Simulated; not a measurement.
MgSe (zincblende), relaxed with r2SCAN in a PAW code. The symmetry is F-43m (No. 216, cubic); conventional cell a = 5.947 Å, 26.29 Å³ an atom. Mg has 4 Se at 2.58 Å; Se has 4 Mg at 2.58 Å.

The axes x, y and z are those of this cell:
```
Mg Se
1.0
     0.00000    2.97354    2.97354
     2.97354    0.00000    2.97354
     2.97354    2.97354    0.00000
Mg Se
1 1
Direct
  0.00000 0.00000 0.00000
  0.25000 0.25000 0.25000
```

Unstrained: With PBE the gap is 2.647 eV and direct, at Γ. With r2SCAN the gap is 3.334 eV and direct, at Γ. With HSE06 the gap is 3.620 eV and direct, at Γ. Meshes: PBE 8×8×8, r2SCAN 8×8×8, HSE06 6×6×6. Strains are changes of length per length, and xy shears are angles. After each strain the atoms were relaxed again with r2SCAN within the symmetry that the strain leaves, so tilts or polar shifts that break it weren't tested; points keep the names that they have in the unstrained zone. These are computed values for a spin-unpolarised cell that may be hypothetical; none is a measurement.

(1) One strain changed the r2SCAN stress by xx +0.02, yy +0.02, zz -0.08, xy +1.52 GPa (compression positive) and the gap by -0.215 eV (PBE), -0.225 eV (r2SCAN), -0.225 eV (HSE06). Which kind of strain was it, and roughly how large?

(2) Estimate what isotropic +4.81 % on every length does to the gap.

(3) One strain changed the r2SCAN stress by xx +3.87, yy +3.87, zz +3.87, xy -1.93, xz -1.93, yz -1.93 GPa (compression positive) and the gap by -0.141 eV (PBE), -0.146 eV (r2SCAN), -0.140 eV (HSE06). Which kind of strain was it, and roughly how large?

## Answers

(1) Xy shear, engineering strain (angle) -5.74 %. The pattern of the stress gives the kind; the size needs the stiffness, so it is an estimate.

(2) PBE: the gap goes from 2.647 to 2.074 eV (-0.573 eV). r2SCAN: the gap goes from 3.334 to 2.713 eV (-0.621 eV). HSE06: the gap goes from 3.620 to 2.989 eV (-0.631 eV). The r2SCAN energy rises by 73.5 meV an atom.

(3) Epitaxial -5.57 % in the plane normal to [111], free normal strain +4.24 %. The pattern of the stress gives the kind; the size needs the stiffness, so it is an estimate.

Spin-orbit coupling is left out.

The meshes of the hybrids are coarse, so their gaps aren't converged to the digits shown.

Wall times with 2 atoms in the input: PBE single point (4 runs), 0.94 to 1.9 s each; r2SCAN single point (4 runs), 2.3 to 5 s each; HSE06 single point (4 runs), 24 to 38 s each. They ran on 4 threads of Arm Neoverse V1 (where recorded). Launch command of the longest: `dft run input.yaml --threads 4 --pin off --max-ram 4608MiB --backend cpu --events-out ev --progress --plain --runs-dir out`. Each time covers all that its run computed. Some hosts were shared, and the program was a development build.
